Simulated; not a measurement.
Computed with DFT PBE, scalar-relativistic, plane waves, PAW. Several structures of Zn₃SnO were relaxed, and the powder pattern of one of them was computed from 10° to 70° in 2θ (λ = 1.5406 Å; lines under 1 % are left out).

Cu Kα1 powder pattern (kinematic, no thermal factors).
| 2θ (°) | relative intensity |
| --- | --- |
| 15.82 | 7 |
| 18.16 | 16 |
| 23.47 | 6 |
| 24.86 | 11 |
| 27.84 | 1 |
| 31.96 | 71 |
| 32.18 | 5 |
| 33.45 | 100 |
| 36.05 | 18 |
| 36.73 | 48 |
| 36.81 | 4 |
| 37.67 | 40 |
| 37.94 | 3 |
| 39.40 | 35 |
| 41.16 | 39 |
| 42.89 | 18 |
| 46.15 | 19 |
| 46.77 | 5 |
| 47.71 | 40 |
| 48.01 | 4 |
| 48.78 | 2 |
| 48.93 | 14 |
| 50.42 | 1 |
| 51.01 | 2 |
| 51.39 | 6 |
| 53.54 | 4 |
| 56.41 | 3 |
| 57.52 | 18 |
| 58.09 | 5 |
| 59.45 | 9 |
| 60.09 | 2 |
| 60.70 | 4 |
| 60.84 | 1 |
| 61.41 | 5 |
| 63.62 | 1 |
| 64.17 | 7 |
| 64.54 | 7 |
| 65.62 | 9 |
| 66.81 | 2 |
| 67.33 | 15 |
| 67.48 | 13 |
| 68.06 | 12 |
| 68.67 | 4 |
| 69.79 | 5 |

Task: Which structure gives it?
A. Space group Pm (No. 6), monoclinic, a = 4.888 Å, b = 3.202 Å, c = 5.605 Å, β = 93.3°. Around Zn on its first site lie 2 O at 2.03 Å, 2 Zn at 2.62 Å and 2 Sn at 2.94–2.95 Å; Sn has 8 Zn at 2.91–3.02 Å and 2 Sn at 3.20 Å; O has 4 Zn at 1.95–2.06 Å; 2 more sites not described.
B. Space group P3m1 (No. 156), trigonal, a = 3.252 Å, c = 9.523 Å. Zn on its first site is surrounded by 1 O at 1.94 Å and 3 Sn at 2.92 Å; Sn is surrounded by 3 Zn at 2.92 Å, 3 Zn at 3.12 Å and 6 Sn at 3.25 Å; O has 4 Zn at 1.94–2.05 Å, 6 O at 3.25 Å and 3 Zn at 3.43 Å; 2 more sites not described.
C. Space group P4mm (No. 99), tetragonal, a = 3.774 Å, c = 6.380 Å. Zn on a site of symmetry 2mm has 2 O at 2.20 Å and 6 Zn at 2.67–2.68 Å; Sn has 1 O at 2.21 Å and 4 Zn at 2.90 Å; O has 4 Zn at 2.20 Å and 1 Sn at 2.21 Å; 1 more site not described.
D. Space group Pm-3m (No. 221), cubic, a = 4.345 Å. Zn is surrounded by 2 O at 2.17 Å, 4 Sn at 3.07 Å and 8 Zn at 3.07 Å; Sn has 12 Zn at 3.07 Å; O is surrounded by 6 Zn at 2.17 Å.

Result: A. Its strongest line, at 2θ = 33.45°, has d = λ/(2 sin θ) = 2.677 Å and is the (1 1 0) reflection of the conventional Pm cell with a = 4.888 Å, b = 3.202 Å, c = 5.605 Å, β = 93.3°. The others have their strongest lines at 37.1° (B); 36.5° (C); 35.8° (D).

The cells needn't be stable.
